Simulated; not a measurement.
## What DFT gives for CsN3

```
Cs N
1.0
     4.97466    0.00000    0.00000
     0.00000    7.34151    0.00000
     0.00000    0.00000    8.10344
Cs N
4 12
Cartesian
  1.2437 3.4240 6.7155
  1.2437 0.2467 2.6638
  3.7310 3.9175 1.3880
  3.7310 7.0948 5.4397
  1.2437 2.6255 1.3186
  1.2437 1.0452 5.3703
  3.7310 4.7160 6.7848
  3.7310 6.2963 2.7331
  1.2437 4.0354 3.0575
  1.2437 6.9769 7.1092
  3.7310 3.3061 5.0459
  3.7310 0.3647 0.9942
  1.2437 5.4101 4.6372
  1.2437 5.6022 0.5855
  3.7310 1.9314 3.4662
  3.7310 1.7394 7.5180
```

The numbers come from plane-wave PAW DFT: PBE, no spin polarisation, 420 eV, 7×5×4 Γ-centred k points, fermi-dirac occupations (width 0.1 eV). Nothing was relaxed.

Problem. What does the stress say?

Solution. The pressure is -6.2 GPa (compression positive), so with the atoms held at these fractions the cell would first shrink; the forces are large, so a full relaxation may end otherwise. The principal stresses -14.4, -10.4, 6.1 GPa differ, so its shape would change too.

Problem. Give the Bader charges.

Solution. Bader charges in e: Cs +0.91, N -0.39 to -0.22. In the mean Cs gives up most and N takes most.

Problem. Describe some of the short contacts.

Solution. N–N at 2.09 Å: least valence density 0.44 e/Å³ and ELF 0.38 there. Cs–N at 2.73 Å: least valence density 0.23 e/Å³ and ELF 0.16 there. Both are smooth PAW fields, read partly inside the augmentation spheres.

Problem. Is there a gap?

Solution. It is a metal, with about 29 states/eV a cell as the mean within 0.25 eV of the Fermi level, mostly N p (93 %).

Origin: a known structure type with other elements, at an estimated volume, so it need not be a known compound. Caveats: many states at the Fermi level without spin polarisation, so a magnetic state may lie lower; atoms or cell far from equilibrium.

Timing: the run behind this (16 atoms in its input) needed 2 min on one thread (processor not recorded). The program was a development build.
